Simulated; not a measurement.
# Ga20H4N20O2 slab: relaxing the atoms and single point

Aim: for Ga20H4N20O2 slab, 2 runs in a chain (relaxing the atoms and single point).

Computed with an electronic-structure code (DFT PBE, scalar-relativistic, plane waves, PAW, unless a step's input says otherwise).

## Step 1: The starting structure

The structure is triclinic, space group P1 (No. 1). Conventional cell: a = 5.185 Å, b = 6.378 Å, c = 29.809 Å, α = 90.00°, β = 90.00°, γ = 90.00°. Ga (site symmetry 1) has 3 N at 1.95 Å as nearest neighbours. N (site symmetry 1) is surrounded by 3 Ga at 1.95 Å. Around Ga (site symmetry 1) lie 4 N at 1.95 Å. Around N (site symmetry 1) lie 4 Ga at 1.95 Å. Only part of the 46 independent sites is listed.

As a file:

```cif
data_structure
_symmetry_space_group_name_H-M 'P1'
_symmetry_Int_Tables_number 1
_cell_length_a 5.1850
_cell_length_b 6.3780
_cell_length_c 29.8088
_cell_angle_alpha 90.000
_cell_angle_beta 90.000
_cell_angle_gamma 90.000
_cell_volume 985.77
loop_
_atom_site_label
_atom_site_type_symbol
_atom_site_symmetry_multiplicity
_atom_site_Wyckoff_symbol
_atom_site_fract_x
_atom_site_fract_y
_atom_site_fract_z
_atom_site_occupancy
Ga1 Ga 1 a 0.00000 0.00000 0.73162 1
Ga2 Ga 1 a 0.00000 0.50000 0.73162 1
N1 N 1 a 0.62300 0.00000 0.73162 1
N2 N 1 a 0.62300 0.50000 0.73162 1
Ga3 Ga 1 a 0.50000 0.75000 0.70074 1
Ga4 Ga 1 a 0.50000 0.25000 0.70074 1
N3 N 1 a 0.12300 0.75000 0.70074 1
N4 N 1 a 0.12300 0.25000 0.70074 1
Ga5 Ga 1 a 0.00000 0.75000 0.63897 1
Ga6 Ga 1 a 0.00000 0.25000 0.63897 1
N5 N 1 a 0.62300 0.75000 0.63897 1
N6 N 1 a 0.62300 0.25000 0.63897 1
Ga7 Ga 1 a 0.50000 0.00000 0.60809 1
Ga8 Ga 1 a 0.50000 0.50000 0.60809 1
N7 N 1 a 0.12300 0.00000 0.60809 1
N8 N 1 a 0.12300 0.50000 0.60809 1
Ga9 Ga 1 a 0.00000 0.00000 0.54632 1
Ga10 Ga 1 a 0.00000 0.50000 0.54632 1
N9 N 1 a 0.62300 0.00000 0.54632 1
N10 N 1 a 0.62300 0.50000 0.54632 1
Ga11 Ga 1 a 0.50000 0.75000 0.51544 1
Ga12 Ga 1 a 0.50000 0.25000 0.51544 1
N11 N 1 a 0.12300 0.75000 0.51544 1
N12 N 1 a 0.12300 0.25000 0.51544 1
Ga13 Ga 1 a 0.00000 0.75000 0.45368 1
Ga14 Ga 1 a 0.00000 0.25000 0.45368 1
N13 N 1 a 0.62300 0.75000 0.45368 1
N14 N 1 a 0.62300 0.25000 0.45368 1
Ga15 Ga 1 a 0.50000 0.00000 0.42279 1
Ga16 Ga 1 a 0.50000 0.50000 0.42279 1
N15 N 1 a 0.12300 0.00000 0.42279 1
N16 N 1 a 0.12300 0.50000 0.42279 1
Ga17 Ga 1 a 0.00000 0.00000 0.36103 1
Ga18 Ga 1 a 0.00000 0.50000 0.36103 1
N17 N 1 a 0.62300 0.00000 0.36103 1
N18 N 1 a 0.62300 0.50000 0.36103 1
Ga19 Ga 1 a 0.50000 0.75000 0.33014 1
Ga20 Ga 1 a 0.50000 0.25000 0.33014 1
N19 N 1 a 0.12300 0.75000 0.33014 1
N20 N 1 a 0.12300 0.25000 0.33014 1
O1 O 1 a 0.72571 0.75000 0.27993 1
H1 H 1 a 0.72571 0.89111 0.26987 1
H2 H 1 a 0.00064 0.75000 0.30292 1
O2 O 1 a 0.25185 0.00000 0.30500 1
H3 H 1 a 0.40704 0.91812 0.29679 1
H4 H 1 a 0.24376 0.06322 0.27544 1
```

## Step 2: Relaxing the atoms: Ga20H4N20O2 slab, no spin

input.yaml reads:

```yaml
crystal:
  lattice:
    - [6.378, 0.0, 0.0]
    - [0.0, 5.185, 0.0]
    - [0.0, 0.0, 29.8087750633]
  atoms:
    - { symbol: Ga, position: [0.0, 0.0, 0.268377348] }
    - { symbol: Ga, position: [0.5, 0.0, 0.268377348] }
    - { symbol: "N", position: [0.0, 0.377, 0.268377348] }
    - { symbol: "N", position: [0.5, 0.377, 0.268377348] }
    - { symbol: Ga, position: [0.25, 0.5, 0.2992603683] }
    - { symbol: Ga, position: [0.75, 0.5, 0.2992603683] }
    - { symbol: "N", position: [0.25, 0.877, 0.2992603683] }
    - { symbol: "N", position: [0.75, 0.877, 0.2992603683] }
    - { symbol: Ga, position: [0.25, 0.0, 0.3610264088] }
    - { symbol: Ga, position: [0.75, 0.0, 0.3610264088] }
    - { symbol: "N", position: [0.25, 0.377, 0.3610264088] }
    - { symbol: "N", position: [0.75, 0.377, 0.3610264088] }
    - { symbol: Ga, position: [0.0, 0.5, 0.3919094291] }
    - { symbol: Ga, position: [0.5, 0.5, 0.3919094291] }
    - { symbol: "N", position: [0.0, 0.877, 0.3919094291] }
    - { symbol: "N", position: [0.5, 0.877, 0.3919094291] }
    - { symbol: Ga, position: [0.0, 0.0, 0.4536754696] }
    - { symbol: Ga, position: [0.5, 0.0, 0.4536754696] }
    - { symbol: "N", position: [0.0, 0.377, 0.4536754696] }
    - { symbol: "N", position: [0.5, 0.377, 0.4536754696] }
    - { symbol: Ga, position: [0.25, 0.5, 0.4845584899] }
    - { symbol: Ga, position: [0.75, 0.5, 0.4845584899] }
    - { symbol: "N", position: [0.25, 0.877, 0.4845584899] }
    - { symbol: "N", position: [0.75, 0.877, 0.4845584899] }
    - { symbol: Ga, position: [0.25, 0.0, 0.5463245304] }
    - { symbol: Ga, position: [0.75, 0.0, 0.5463245304] }
    - { symbol: "N", position: [0.25, 0.377, 0.5463245304] }
    - { symbol: "N", position: [0.75, 0.377, 0.5463245304] }
    - { symbol: Ga, position: [0.0, 0.5, 0.5772075507] }
    - { symbol: Ga, position: [0.5, 0.5, 0.5772075507] }
    - { symbol: "N", position: [0.0, 0.877, 0.5772075507] }
    - { symbol: "N", position: [0.5, 0.877, 0.5772075507] }
    - { symbol: Ga, position: [0.0, 0.0, 0.6389735912] }
    - { symbol: Ga, position: [0.5, 0.0, 0.6389735912] }
    - { symbol: "N", position: [0.0, 0.377, 0.6389735912] }
    - { symbol: "N", position: [0.5, 0.377, 0.6389735912] }
    - { symbol: Ga, position: [0.25, 0.5, 0.6698566114] }
    - { symbol: Ga, position: [0.75, 0.5, 0.6698566114] }
    - { symbol: "N", position: [0.25, 0.877, 0.6698566114] }
    - { symbol: "N", position: [0.75, 0.877, 0.6698566114] }
    - { symbol: O, position: [0.25, 0.2742862329, 0.7200691962] }
    - { symbol: H, position: [0.1088899341, 0.2742862329, 0.7301333467] }
    - { symbol: H, position: [0.25, 0.9993606211, 0.6970771179] }
    - { symbol: O, position: [0.0, -0.2518490452, 0.6950002647] }
    - { symbol: H, position: [0.0818762869, -0.4070421808, 0.7032104688] }
    - { symbol: H, position: [-0.063219033, -0.2437612148, 0.72456296] }
scf:
  occupations: { method: gaussian, width: 0.03 }
output:
  forces: true
  stress: false
  efg: {}
  write_density: true
  write_potential: true
  elf: true
  volumetric_format: npy
hamiltonian:
  xc: pbe
efield:
  axis: 3
  dipole_correction: true
kpoints:
  mp_grid: { grid: [4, 4, 1] }
relax:
  f_tol: 0.015
  constraints: [{ sites: [0, 1, 2, 3, 4, 5, 6, 7] }]
```

Started as:

```bash
dft run input.yaml --threads 8 --pin off --max-ram 20480MiB --backend cpu --events-out ev --progress --plain --runs-dir out
```

The program printed:

```text
Warning: RAYON_NUM_THREADS=8 ignored (pool sized by the plan → 8); use --threads N
Engine: dft, x86_64-unknown-linux-gnu
Pseudopotentials: kind: paw
Pseudopotential: Ga, paw, valence charge 13, recommended cutoff 420 eV (normal), Ga.paw
Pseudopotential: N, paw, valence charge 5, recommended cutoff 420 eV (normal), N.paw
Pseudopotential: O, paw, valence charge 6, recommended cutoff 420 eV (normal), O.paw
Pseudopotential: H, paw, valence charge 1, recommended cutoff 420 eV (normal), H.paw
Functional definition: PBE
  parameter kappa = 0.804
  parameter beta = 0.06672455060314922
  exchange = pbe_x(kappa = kappa, mu = beta*pi^2/3)
  correlation = pbe_c(beta = beta)
Crystal: 46 atoms, lattice volume = 985.774 Å³
Basis set: ecut = 420 eV, 19299 PW (Γ), exchange–correlation on 90×72×400 points (8 copies of the dense FFT grid, shifted against one another)
Bands: 234, of which v1, the nominal top of the filled ones, is band 188 counted from 1 (187 counted from 0)
Symmetry: 1 space group operations
Space group: P1 (ITA 1), of the structure as read, at distance tolerance 1.0e-4 Å
k-points: 10 of 16 (time reversal used)
Non-local potential: Ga, projectors of the file, l = 0: 2, l = 1: 2, l = 2: 3, l = 3: 1
Non-local potential: N, projectors of the file, l = 0: 2, l = 1: 2, l = 2: 1
Non-local potential: O, projectors of the file, l = 0: 2, l = 1: 2, l = 2: 1
Non-local potential: H, projectors of the file, l = 0: 2, l = 1: 1
PAW form: soft (Blöchl's): semilocal exchange-correlation on the pseudo side does not see the compensation charge
PAW one-centre angular grid: Ga, 590 points (default); XC on 64 Gauss nodes
PAW one-centre angular grid: N, 110 points (default); XC on 64 Gauss nodes
PAW one-centre angular grid: O, 110 points (default); XC on 64 Gauss nodes
PAW one-centre angular grid: H, 110 points (default); XC on 64 Gauss nodes
Initial density: superposition of atomic densities (neutral atoms: chi_scale 0, normalization atom), corrected by the library's trained network
Initial wavefunctions: pseudopotential atomic-orbital guess
Functional: x = pbe(κ = 0.804, μ = 0.2195149727645171), c = pbe(β = 0.06672455060314922)
SCF iter   1: F=—  HF=-84542.786011 eV  |F-HF|=—  |Δ(HF+E_count)|=         —  Δρ=4.21e-3  dr2=1.87e-1  ethr=1.77e-3  p=0.141 e·Å  D=2.59e-2 V/Å  ΔV_dip=-0.77 eV  dr2_dipole=1.99e-7  V_vac-E_F(+/−)=3.81/4.58 eV  ⟨swp⟩=7.0  Hψ=9276  notcnv=0  defer=319
efield: sawtooth ramp at fractional position 0.9493 (placed from the atoms, in the widest stretch of the axis that holds none; the zero of the levels goes with the place), width 0.1000; the density the first Hamiltonian is built on has a dipole p = 0.141 e·Å; the dipole correction subtracts the counter field D = 2.59e-2 V/Å, which shifts the + side's vacuum level by -0.77 eV against the − side's; the planar-averaged density in the ramp window peaks in size at 2.8e-5 e/Å³
preconditioner: auto → Resta (q_TF=auto, 2.323 Å⁻¹)  ε∞=3.0  [insulator: Δε(μ)=0.432 eV  Ē_g=16.036 eV  σ=0.030 eV  W_gap=1.00  n_scr=200 (ndim 8)  ℏωp=22.9 eV  f_vac=0.486  D(μ)=0.00/eV (n_scr^D=0)  ε∞_Penn≈3.0  vacuum switching on, ρ_ref=1.9e-2 e/Å³]
SCF iter   2: F=—  HF=-84542.762073 eV  |F-HF|=—  |Δ(HF+E_count)|=   2.39e-2  Δρ=2.24e-3  dr2=2.88e-2  ethr=4.99e-5  p=0.165 e·Å  D=3.03e-2 V/Å  ΔV_dip=-0.90 eV  dr2_dipole=5.53e-5  V_vac-E_F(+/−)=3.70/4.60 eV  ⟨swp⟩=3.0  Hψ=4641  notcnv=0  defer=412
SCF iter   3: F=—  HF=-84542.759506 eV  |F-HF|=—  |Δ(HF+E_count)|=   2.57e-3  Δρ=1.02e-3  dr2=9.12e-3  ethr=7.67e-6  p=0.180 e·Å  D=3.30e-2 V/Å  ΔV_dip=-0.98 eV  dr2_dipole=3.28e-8  V_vac-E_F(+/−)=3.64/4.62 eV  ⟨swp⟩=2.0  Hψ=3856  notcnv=0  defer=412
SCF iter   4: F=—  HF=-84542.759400 eV  |F-HF|=—  |Δ(HF+E_count)|=   1.06e-4  Δρ=4.91e-4  dr2=2.87e-3  ethr=2.43e-6  p=0.191 e·Å  D=3.50e-2 V/Å  ΔV_dip=-1.04 eV  dr2_dipole=2.10e-5  V_vac-E_F(+/−)=3.57/4.62 eV  ⟨swp⟩=2.7  Hψ=3864  notcnv=0  defer=412
[... 177 lines left out ...]
            electrostatic potential = -36.225336 V   contact ρ = none
  atom  44  O  V_zz =   -10.650326   η = 0.9392   by run symmetry: allowed
            electrostatic potential = -615.771849 V   contact ρ = none
  atom  45  H  V_zz =    +1.983273   η = 0.1169   by run symmetry: allowed
            electrostatic potential = -34.173674 V   contact ρ = none
  atom  46  H  V_zz =    +3.765292   η = 0.0810   by run symmetry: allowed
            electrostatic potential = -34.144219 V   contact ρ = none
--- Band table (eV; the first three rows and the last of 10) ---
[... 4 lines left out ...]
--- Relaxed structure (31 steps of the walk, 29 accepted, 0 SCFs on fresh bases) ---
  F+E_penalty+E_count = -84552.46032996 eV   max|allowed force component| = 4.444e-3 eV/Å
  atoms:
    - { symbol: Ga, position: [0.0, 0.0, 0.26837734800000007] }
    - { symbol: Ga, position: [0.5, 0.0, 0.26837734800000007] }
    - { symbol: N, position: [0.0, 0.37700000000000006, 0.26837734800000007] }
    - { symbol: N, position: [0.5, 0.37700000000000006, 0.26837734800000007] }
    - { symbol: Ga, position: [0.25, 0.5, 0.2992603683000001] }
    - { symbol: Ga, position: [0.75, 0.5, 0.2992603683000001] }
    - { symbol: N, position: [0.25, 0.877, 0.2992603683000001] }
    - { symbol: N, position: [0.75, 0.877, 0.2992603683000001] }
    - { symbol: Ga, position: [0.2499444651728381, 0.013847054523552067, 0.3624252338197393] }
    - { symbol: Ga, position: [0.7500603701346602, 0.013860367949632794, 0.36239686652637537] }
    - { symbol: N, position: [0.24992144768794952, 0.3882439055641481, 0.36333997022093895] }
    - { symbol: N, position: [0.7501185926244219, 0.3882125569436528, 0.36331123809227284] }
    - { symbol: Ga, position: [-5.846851740317023e-5, 0.5092108255518261, 0.3940775811979613] }
    - { symbol: Ga, position: [0.5001019095074732, 0.5092465660011336, 0.39397387439159637] }
    - { symbol: N, position: [-8.009254869500598e-5, 0.8880009405578153, 0.39343470879089365] }
    - { symbol: N, position: [0.5000806920463234, 0.8879696832754298, 0.39335926184845443] }
    - { symbol: Ga, position: [-0.0001368818653171358, 0.010890461790989082, 0.45622480575538155] }
    - { symbol: Ga, position: [0.5001179506291105, 0.010933158353470133, 0.4561193152809089] }
    - { symbol: N, position: [-0.00013441726632109572, 0.38882253111773124, 0.45673028193820747] }
    - { symbol: N, position: [0.5002124216607545, 0.3887252128289286, 0.4565438335617772] }
    - { symbol: Ga, position: [0.25046695751199594, 0.5107324763171464, 0.48788906832823986] }
    - { symbol: Ga, position: [0.7496184879230069, 0.5102659244985867, 0.48809164704536245] }
    - { symbol: N, position: [0.250192376759101, 0.8888826269379412, 0.48763840713960066] }
    - { symbol: N, position: [0.7497733651468611, 0.8886693963626144, 0.48784851237398186] }
    - { symbol: Ga, position: [0.2503271997335007, 0.010386874693609976, 0.5502633242026459] }
    - { symbol: Ga, position: [0.7495492319174348, 0.009333888220983622, 0.5505064123227559] }
    - { symbol: N, position: [0.2510304936079935, 0.3887534243274078, 0.5503226017779228] }
    - { symbol: N, position: [0.7491429988523179, 0.3883971004168865, 0.5506461438568607] }
    - { symbol: Ga, position: [0.00093160946577434, 0.5118132416458107, 0.581230485161543] }
    - { symbol: Ga, position: [0.49925002045314804, 0.5121790347836996, 0.5820027745065356] }
    - { symbol: N, position: [0.0012156375893825474, 0.8891798400659533, 0.5816547165506831] }
    - { symbol: N, position: [0.4986138563924082, 0.8897613573638279, 0.5821623087580928] }
    - { symbol: Ga, position: [-0.008871782896480803, 0.009939224877822396, 0.6448215429254646] }
    - { symbol: Ga, position: [0.5089613736817415, 0.009914002433317736, 0.645541807903306] }
    - { symbol: N, position: [0.001525527432799991, 0.3869447619147362, 0.6437523061662953] }
    - { symbol: N, position: [0.49932733212394315, 0.38751830421992084, 0.6456058474364988] }
    - { symbol: Ga, position: [0.2479227353763035, 0.5098443684764112, 0.6749289694204145] }
    - { symbol: Ga, position: [0.7526384021756659, 0.530175136332581, 0.671155111122007] }
    - { symbol: N, position: [0.24978145786773373, 0.8847446867277956, 0.6741465335515703] }
    - { symbol: N, position: [0.7505741448735767, 0.8909850383338869, 0.67586559350787] }
    - { symbol: O, position: [0.19859383209308254, 0.38126602588152964, 0.7340695243844299] }
    - { symbol: H, position: [0.3033732280814923, 0.43039110696677374, 0.75601626629729] }
    - { symbol: H, position: [0.2462942426949108, 0.9593549252596294, 0.7060869075250971] }
    - { symbol: O, position: [-0.19917122308532362, -0.5194394474800323, 0.7403029398184152] }
    - { symbol: H, position: [-0.04234333678633208, -0.5661446866992933, 0.7429991218124273] }
    - { symbol: H, position: [-0.20391259626884, -0.3321987267375772, 0.7452631994422453] }
```

It took 8.9 min on 8 threads of Intel Xeon 6975P-C (Granite Rapids), shared host; peak memory 8.8 GiB.

Relaxation path:

```
step  energy from step 1 (eV/cell)  largest force component (eV/Å)
   1                        0.0000                          8.9138
   2                       -3.5620                          5.5419
   3                       -5.5317                          2.5315
   4                       -6.6894                          1.6441
   5                       -7.3723                          1.1973
   6                       -7.8342                          0.9174
   7                       -8.1675                          1.0460
   8                       -8.3864                          0.8921
   9                       -8.5503                          1.1030
  10                       -8.6983                          1.1643
  11                       -8.8826                          1.1784
  12                       -9.1166                          0.9058
  13                       -9.2936                          1.0730
  14                       -9.3833                          1.1147
  15                       -9.5038                          0.3630
  16                       -9.5644                          0.4312
  17                       -9.6140                          0.3830
  18                       -9.6349                          0.2554
  19                       -9.5983                          0.6850
  20                       -9.6452                          0.2172
  21                       -9.6525                          0.2726
  22                       -9.6494                          1.2475
  23                       -9.6636                          0.1154
  24                       -9.6741                          0.3480
  25                       -9.6885                          0.1955
  26                       -9.6901                          0.2302
  27                       -9.6987                          0.1029
  28                       -9.7011                          0.0351
  29                       -9.7013                          0.0394
  30                       -9.7016                          0.0200
  31                       -9.7016                          0.0044
```

Step 1 is the start. Steps 19, 22 were tried and not accepted.

A dipole layer in the vacuum cancels the field that periodic copies would set up if the slab's two faces differ.

Atoms 1, 2, 3, 4, 5, 6, 7, 8 (counted from 1; the input counts from 0) are held at their places.

Density in a lattice plane of the grid's cell (edges 5.18 and 29.81 Å, at 0.246 of the third edge), which holds Ga and N and H.

Ten even steps from '0' (-0.01 e/Å³) to '9' (49.97 e/Å³):
```
000000
000000
000000
000000
000000
000000
000000
000000
800000
000200
000000
000000
200000
000900
000000
000000
000000
000000
000000
000000
```
Columns run along the first of these edges and rows up along the second, over one cell in 6 and 20 even steps from the bottom left corner. Atoms in the plane (fractional): Ga at (0.50, 0.30), N at (0.88, 0.30), Ga at (0.01, 0.36), N at (0.39, 0.36), Ga at (0.51, 0.49), N at (0.89, 0.49), Ga at (0.01, 0.55), N at (0.39, 0.55), Ga at (0.51, 0.67), N at (0.88, 0.67), H at (0.96, 0.71).

ELF in the same plane.

Ten even steps from '0' (0.00) to '9' (0.97):
```
000000
000000
000000
000000
047810
903127
701127
000100
124702
801027
301113
114300
027801
802333
100102
000000
000000
000000
000000
000000
```
Columns run along the first of these edges and rows up along the second, over one cell in 6 and 20 even steps from the bottom left corner. Atoms in the plane (fractional): Ga at (0.50, 0.30), N at (0.88, 0.30), Ga at (0.01, 0.36), N at (0.39, 0.36), Ga at (0.51, 0.49), N at (0.89, 0.49), Ga at (0.01, 0.55), N at (0.39, 0.55), Ga at (0.51, 0.67), N at (0.88, 0.67), H at (0.96, 0.71).

Both are smooth fields of the valence electrons: close to the nuclei they are not physical.

The highest ELF values outside the cores: 1.00 at H; 0.91 beside O, off the lines to its neighbours, 0.6 Å from O; 0.89 beside N, off the lines to its neighbours, 0.8 Å from N.

(Part 1 of 2 ends here.)
